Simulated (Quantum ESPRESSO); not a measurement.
ReSe2:

```
Re Se
1.0
     3.72076    0.00000    0.00000
    -1.86038    3.22227    0.00000
     0.00000    0.00000    6.00236
Re Se
1 2
Direct
  0.00000 0.00000 0.00000
  0.33333 0.66667 0.25200
  0.66667 0.33333 0.74800
```

The cell comes from a database or a generator and needn't be the stable form of this composition.

Program: Quantum ESPRESSO 7.5. Alike in all runs: task single point; potentials or basis SPMS 1.0 PBE; spin collinear, ferromagnetic start; Re d U = 5 eV; cell as given; k mesh 6 × 6 × 3; cutoff (eV) 952; smearing gaussian 0.05 eV.

Q: Order these runs on this cell by their pressure, lowest first.
A. level revPBE+U
B. level PBE+U
C. level LDA+U; form of the LDA correlation PZ81
D. level PBEsol+U

A: C (-6.9 GPa), D (-3.5 GPa), B (0.6 GPa), A (2.7 GPa).

Caveats: the potentials were made for another functional, which shifts forces and pressure (some runs); this functional lacks dispersion, which binds the layers, so the pressure and a relaxed spacing across them are unreliable (some runs).

Wall time of the runs with 3 atoms in the input: PBE+U single point, 40 s; revPBE+U single point, 41 s; LDA+U single point, 42 s; PBEsol+U single point, 43 s. They ran on 2 MPI ranks of Arm Neoverse V2. Each time covers all that its run computed. The hosts were shared with other jobs.
